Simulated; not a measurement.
## Relaxing an invented Mg2GeN2 structure

Theory: DFT PBE, scalar-relativistic, plane waves, PAW. Cutoff 420 eV, Gaussian smearing, Γ-centred meshes. Cell and atoms relax first on a coarse mesh, the cell is then made exact in the group found at 0.06 to 0.08 Å, and last on a converged mesh; the steps can't lower the symmetry of their start. No spin polarisation.

A trial structure of Mg2GeN2 was built thus: species swapped into a database cell of Pr2CdCu2 (C2/m, No. 12), with Mg on the Pr sites, Ge on the Cd sites and N on the Cu sites. Its size is a rough estimate.

```
Mg Ge N
1.0
     3.72508   -3.31924    0.00000
     3.72508    3.31924    0.00000
    -1.87255    0.00000    6.38428
Mg Ge N
4 2 4
Cartesian
  1.9363 0.0000 1.7005
  3.6413 0.0000 4.6838
  5.5032 0.0000 1.6513
  0.0744 0.0000 4.7330
  3.7251 1.8161 0.0000
  3.7251 -1.8161 0.0000
  1.8540 1.7544 3.7871
  3.7236 1.7544 2.5972
  3.7236 -1.7544 2.5972
  1.8540 -1.7544 3.7871
```

Energies over the elements count from the elements' standard structures at the same level (N₂ as a molecule), with no fitted energy shifts.

Q: What does it relax into?

A: The symmetry stays C2/m (No. 12). The volume per atom shrinks by 14.8 %, from 15.8 to 13.4 Å³. The shortest distance goes from 2.21 Å (N–N) to 1.92 Å (Ge–N). The end is written in a standard setting, so origin, axes and order of atoms can differ from the start's. Conventional cell: a = 6.156 Å, b = 6.116 Å, c = 7.308 Å, β = 102.2°. Around Mg on its first site lie 4 N at 2.14–2.21 Å and 2 Ge at 2.86 Å; Mg on its second site has 4 N at 2.14–2.21 Å and 2 Ge at 2.87 Å; Ge has 2 N at 1.92 Å, 1 Ge at 2.51 Å and 4 Mg at 2.86–2.87 Å; N is surrounded by 1 Ge at 1.92 Å and 4 Mg at 2.14–2.21 Å.

```cif
data_structure
_symmetry_space_group_name_H-M 'C2/m'
_symmetry_Int_Tables_number 12
_cell_length_a 6.1560
_cell_length_b 6.1159
_cell_length_c 7.3080
_cell_angle_alpha 90.000
_cell_angle_beta 102.186
_cell_angle_gamma 90.000
_cell_volume 268.94
loop_
_atom_site_label
_atom_site_type_symbol
_atom_site_symmetry_multiplicity
_atom_site_Wyckoff_symbol
_atom_site_fract_x
_atom_site_fract_y
_atom_site_fract_z
_atom_site_occupancy
Mg1 Mg 4 i 0.82678 0.50000 0.28567 1
Mg2 Mg 4 i 0.31725 0.50000 0.28701 1
Ge1 Ge 4 g 0.00000 0.79491 0.00000 1
N1 N 8 j 0.93302 0.74730 0.73395 1
```

Q: Give its energy and gap.

A: The energy over the elements is −0.16 eV/atom and the gap on the 8×8×6 mesh of the 10-atom cell is 0 eV (a metal).

The last run used Gaussian smearing of 0.10 eV. A structure relaxed within its symmetry needn't be a true minimum. Another cell of the same search, in R3m, lies 0.30 eV/atom lower, so this cell isn't the stable form at this level.

Cost: 3 of the runs behind this (PBE cell relaxation; inputs of 5 to 10 atoms) took 71 s to 6.6 min of wall time each, on one thread of Arm Neoverse V2. Launch command: `dft run input.yaml --threads 1 --pin off --max-ram 2560MiB --backend cpu --events-out ev --progress --plain --runs-dir out`. The hosts were shared, and the program was a development build.
